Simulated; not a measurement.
Input and output of a field-response calculation (clamped ions) on YAl3N4 as one 8-atom ordering (Pm) on the wurtzite lattice (r2SCAN). The geometry is the r2SCAN minimum.

Input (YAML):
```yaml
crystal:
  lattice:
    - [5.1604069402, 0.0, 0.0434999854]
    - [0.0, 3.2602615985, 0.0]
    - [0.0462546395, 0.0, 5.77177119]
  atoms:
    - { symbol: Al, position: [0.0012970925, 0.0, 0.6774620478] }
    - { symbol: Al, position: [-0.0033016233, 0.5, 0.1532733333] }
    - { symbol: Al, position: [0.5104508609, 0.5, 0.8356795187] }
    - { symbol: "Y", position: [0.5140927593, 0.0, 0.3376397592] }
    - { symbol: "N", position: [0.6362678896, 0.0, 0.7041966206] }
    - { symbol: "N", position: [0.6403332275, 0.5, 0.1277737526] }
    - { symbol: "N", position: [0.1339193895, 0.5, 0.8293587087] }
    - { symbol: "N", position: [0.066940404, 0.0, 0.3346162589] }
kpoints:
  mp_grid: { grid: [4, 6, 4] }
hamiltonian:
  xc: r2scan
scf:
  occupations: { method: fixed }
dielectric: {}
```

Run as `dft run input.yaml --threads 4 --pin off --max-ram 6451MiB --backend cpu --events-out ev --progress --plain --runs-dir out`. It took 2.2 min on 4 threads of Arm Neoverse V1, on a shared host, load about 0.4 per core; peak host memory 1.5 GiB.

The log, with set-up remarks and timings taken out:
```
Pseudopotential: Al, paw, valence charge 3, recommended cutoff 500 eV (meta_gga)
Pseudopotential: Y, paw, valence charge 11, recommended cutoff 500 eV (meta_gga)
Pseudopotential: N, paw, valence charge 5, recommended cutoff 500 eV (meta_gga)
Functional definition: r2SCAN
Crystal: 8 atoms, lattice volume = 97.099 Å³
Basis set: ecut = 500 eV, 2451 PW (Γ)
Bands: 28, of which v1, the nominal top of the filled ones, is band 20 counted from 1 (19 counted from 0)
Symmetry: 2 space group operations
k-points: 52 of 96 (irreducible under 1 space group operation, time reversal used)
SCF iter   1: HF=-7031.851172 eV  Δρ=8.08e-3  dr2=7.79e-2
preconditioner: auto → Resta (q_TF=auto, 2.353 Å⁻¹)  ε∞=3.6  [insulator: Δε(μ)=2.769 eV  ℏωp=23.2 eV]
SCF iter   2: HF=-7032.106522 eV  Δρ=5.12e-3  dr2=1.83e-2
SCF iter   3: HF=-7032.104616 eV  Δρ=1.26e-3  dr2=1.12e-3
SCF iter   4: HF=-7032.104589 eV  Δρ=5.55e-4  dr2=3.10e-4
SCF iter   5: HF=-7032.104532 eV  Δρ=1.25e-4  dr2=1.22e-5
SCF iter   6: HF=-7032.104535 eV  Δρ=3.37e-5  dr2=9.26e-7
SCF iter   7: HF=-7032.104535 eV  Δρ=1.23e-5  dr2=1.31e-7
SCF iter   8: HF=-7032.104535 eV  Δρ=3.52e-6  dr2=1.27e-8
SCF iter   9: HF=-7032.104535 eV  Δρ=7.25e-7  dr2=6.03e-10
SCF iter  10: HF=-7032.104535 eV  Δρ=1.49e-7  dr2=2.14e-11
SCF 1 converged in 10 iterations: F = -7032.104535 eV  dr2 = 2.14e-11
SCF 1 converged in 4 iterations: F = -7032.054443 eV  dr2 = 1.94e-8
Free energy (F): -7032.104535 eV
Fermi energy:    8.231516 eV
--- Band table (eV; the first three rows and the last of 52) ---
  k-point 0: bands = […, 6.5439, 6.9472, 6.9499, 7.0737, 7.1234, 7.4219, 10.9993, 12.2958, 12.5360, 14.5388, …]
  k-point 1: bands = […, 6.4854, 6.5895, 6.9527, 7.1507, 7.2252, 7.5412, 11.6734, 12.5570, 12.9041, 14.6112, …]
  k-point 2: bands = […, 6.5161, 6.5184, 6.8473, 7.2247, 7.4014, 7.6497, 12.3883, 12.6812, 13.9155, 14.0867, …]
  k-point 51: bands = […, 5.8014, 6.0169, 6.0409, 6.6474, 6.7425, 8.2315, 12.4888, 12.7273, 12.8221, 13.0000, …]
--- Dielectric response (ions clamped): 3 representative field directions + reference, inside a basis on a mesh of 360 k-points ---
  ε∞ (high-frequency dielectric tensor):
        4.848808     0.000000    -0.134619
        0.000000     5.124761     0.000000
       -0.134619     0.000000     5.012939
  Born effective charges Z* (e; rows j = field, columns β = displacement):
    site 0:
         2.62590    0.00000   -0.06226
         0.00000    2.50907    0.00000
         0.11309    0.00000    2.67654
    site 1:
         2.64651    0.00000    0.09362
         0.00000    2.61977    0.00000
        -0.18317    0.00000    2.57624
    site 2:
         2.56468    0.00000   -0.01384
         0.00000    2.64884    0.00000
         0.07838    0.00000    2.74657
    site 3:
         3.22307    0.00000   -0.18510
         0.00000    3.27723    0.00000
        -0.16158    0.00000    3.10801
    site 4:
        -2.68003    0.00000    0.08386
         0.00000   -2.71716    0.00000
         0.06920    0.00000   -2.94019
    site 5:
        -2.71176    0.00000    0.04182
         0.00000   -3.12251    0.00000
         0.03218    0.00000   -2.86692
    site 6:
        -2.71275    0.00000    0.08075
         0.00000   -2.57628    0.00000
        -0.00984    0.00000   -2.71180
    site 7:
        -2.95561    0.00000   -0.03885
         0.00000   -2.63895    0.00000
         0.06173    0.00000   -2.58847
  ε∞ is read to err by 2.0e-2, Z* by 1.4e-2 e
```

The rows of the band table are 0: (0, 0, 0) = Γ, 1: (0, 0, 1/4), 2: (0, 0, -1/2) = B, 51: (-1/2, -1/2, -1/2) = E.

The clamped-ion dielectric constant comes out as a tensor with principal values 4.77, 5.09, 5.12. Born charges, averaged over directions: Al +2.60 to +2.65, Y +3.20, N -2.90 to -2.67 e.

Computed, not measured; no magnetism was allowed, and whether the structure is a known phase isn't checked.
